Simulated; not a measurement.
## CuCl₂, relaxed from a CdI2-type start to space group C2/m (read at 0.02 Å)

Computed with an electronic-structure code (plane waves, PAW, 420 eV cutoff): PBE+U (U_eff = 4 eV on Cu 3d), scalar-relativistic, collinear spin, 10×10×6 k-mesh, Gaussian smearing of 0.05 eV. The datasets are the program's generated set soft_2.

```yaml
crystal:
  lattice:
    - [3.51451, -0.13234, 0.10965]
    - [-1.87187, 3.24217, 0.00000]
    - [0.16184, 0.09344, 6.61812]
  atoms:
    - { symbol: Cu, position: [0.00000, 0.00000, 0.00000] }
    - { symbol: Cl, position: [0.36112, 0.68056, 0.20409] }
    - { symbol: Cl, position: [0.63888, 0.31944, 0.79591] }
```

The Crystallography Open Database holds a cell of this formula and space group, from which this one stands far in volume, proportions or bonds. The database's entry of this formula in the relaxed cell's space group, C2/m, has axes of 3.300 × 6.635 × 6.904 Å and 21.92 Å³/atom (1993), the relaxed one 3.744 × 5.959 × 6.621 Å and 24.57.

The geometry is fixed. Moments are started on Cu in several ways. q is the propagation vector of an order in a doubled cell, in units of this cell's reciprocal vectors; doubled cells take an equivalent mesh or are counted from a ferromagnetic run in the same cell, unless said otherwise. Energies count from the first row, the state in which the cell was relaxed.

The starts:
- ferromagnetic
- no spin polarisation
- antiparallel, q = (0, 0, 1/2)
- antiparallel, q = (0, 1/2, 0)
- antiparallel, q = (0, 1/2, 1/2)

Problem. Which start ends lowest?

Solution. Lowest, alike within 0.5 meV/atom: ferromagnetic; antiparallel, q = (0, 0, 1/2).

```csv
start,largest typed moment (μB),ΔE (meV/atom),gap on the mesh (eV),P (GPa),final spin moments (μB)
ferromagnetic,0.58*,0.0,0.42,0.0,Cu 0.52; Cl 0.18
no spin polarisation,0.00,80.5,metal,-0.3,none
"antiparallel, q = (0, 0, 1/2)",1.00*,-0.2,0.49,0.0,"Cu 0.52, -0.52; Cl 0.18, -0.18"
"antiparallel, q = (0, 1/2, 0)",1.00*,3.5,0.57,0.0,"Cu 0.52, -0.52; Cl -0.10, 0.10"
"antiparallel, q = (0, 1/2, 1/2)",1.00*,3.6,0.53,0.0,"Cu 0.52, -0.52; Cl -0.10, 0.10"
```

A star marks runs that didn't start from the typed moments alone: they went on from the state of an earlier run.

The next distinct energy lies only 3.7 meV/atom above the lowest at one geometry; relaxing each state, or a finer mesh, could change the order.

These rows ran on a mesh that isn't the equal of the first row's, so their energies carry a mesh error: antiparallel, q = (0, 1/2, 1/2).

The row without spin polarisation prices the pairing of the open shell's electrons, in one of several fillings that the shell can take under U, not a magnetic ordering energy.

Only orders that fit these small cells were tried, so the real crystal's order may be another.

With a Hubbard U or exact exchange the result depends on the state in which the open shell ends, and a lower one can't be excluded. Site moments are of spin, integrated over atomic spheres.

Time and hardware: 7 of the runs behind this (inputs of 3 to 6 atoms) took 13 s to 1.8 min of wall time each (median 42 s), on 2 threads of Arm Neoverse V2. For example: PBE+U single point (5 runs, 3 to 6 atoms), 13 s to 1.8 min each; PBE+U fixed-volume relaxation (3 atoms), 42 s. Launch command: `dft run input.yaml --threads 2 --pin off --max-ram 2662MiB --backend cpu --events-out ev --progress --plain --runs-dir out`. Each time covers all that its run computed. The hosts were shared, so the times are rough. The program was a development build.
